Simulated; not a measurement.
Theory: DFT PBE, scalar-relativistic, plane waves, PAW. Each cell gets a short relaxation within its symmetry: 420 eV, a coarse mesh through Γ, smearing of 0.2 eV, at most 16 steps to 0.08 eV/Å and 0.8 GPa. No spin polarisation. Energies are free energies per atom, good to about 0.1 eV/atom between metallic cells, end volumes are rough, and groups of ends are read at 0.1 Å.

Two trial cells of Zn2Cd3Se, not yet relaxed:

A.

Space group P-62m (No. 189). a = 4.663 Å, b = 4.663 Å, c = 6.655 Å, α = 90.00°, β = 90.00°, γ = 120.00°
| atom | site | symmetry | x | y | z |
| --- | --- | --- | --- | --- | --- |
| Zn | 2e | 3.m | 0.0000 | 0.0000 | 0.7498 |
| Cd | 3g | m2m | 0.5302 | 0.0000 | 0.5000 |
| Se | 1a | -62m | 0.0000 | 0.0000 | 0.0000 |

B.

Space group P6/mmm (No. 191). a = 5.192 Å, b = 5.192 Å, c = 6.223 Å, α = 90.00°, β = 90.00°, γ = 120.00°
```json
{"atom": "Zn", "site": "2e", "symmetry": "6mm", "x": "0.0000", "y": "0.0000", "z": "0.7016"}
{"atom": "Cd", "site": "3g", "symmetry": "mmm", "x": "0.5000", "y": "0.0000", "z": "0.5000"}
{"atom": "Se", "site": "1a", "symmetry": "6/mmm", "x": "0.0000", "y": "0.0000", "z": "0.0000"}
```

Question: Which is lower as given, and which after relaxing?

Answer: As given, B is lower by 1.93 eV/atom. Relaxed, both fall into the same structure. A goes from P-62m at 20.9 Å³/atom to P6/mmm at 33.1 Å³/atom and gains 2.71 eV/atom. B goes from P6/mmm at 24.2 Å³/atom to P6/mmm at 32.7 Å³/atom and gains 0.79 eV/atom. The closest pair in A goes from Zn–Se at 1.67 Å to Zn–Se at 2.31 Å. The closest pair in B goes from Zn–Se at 1.86 Å to Zn–Se at 2.29 Å. At the end, in A: Zn is surrounded by 1 Se at 2.31 Å, 1 Zn at 2.42 Å and 6 Cd at 3.10 Å; around Cd lie 4 Cd at 2.85 Å and 4 Zn at 3.10 Å; Se has 2 Zn at 2.31 Å. The lowest end among all the guesses of this search lies 0.16 eV/atom under the better of the two.

Of two of the runs behind this (PBE cell relaxation; inputs of 6 atoms), the shorter took 36 s of wall time and the longer 90 s, on one thread of AMD EPYC 7R43 (Zen 3). Launch command: `dft run input.yaml --threads 1 --pin off --max-ram 2560MiB --backend cpu --events-out ev --progress --plain --runs-dir out`. The hosts were shared with other jobs. The program was a development build.
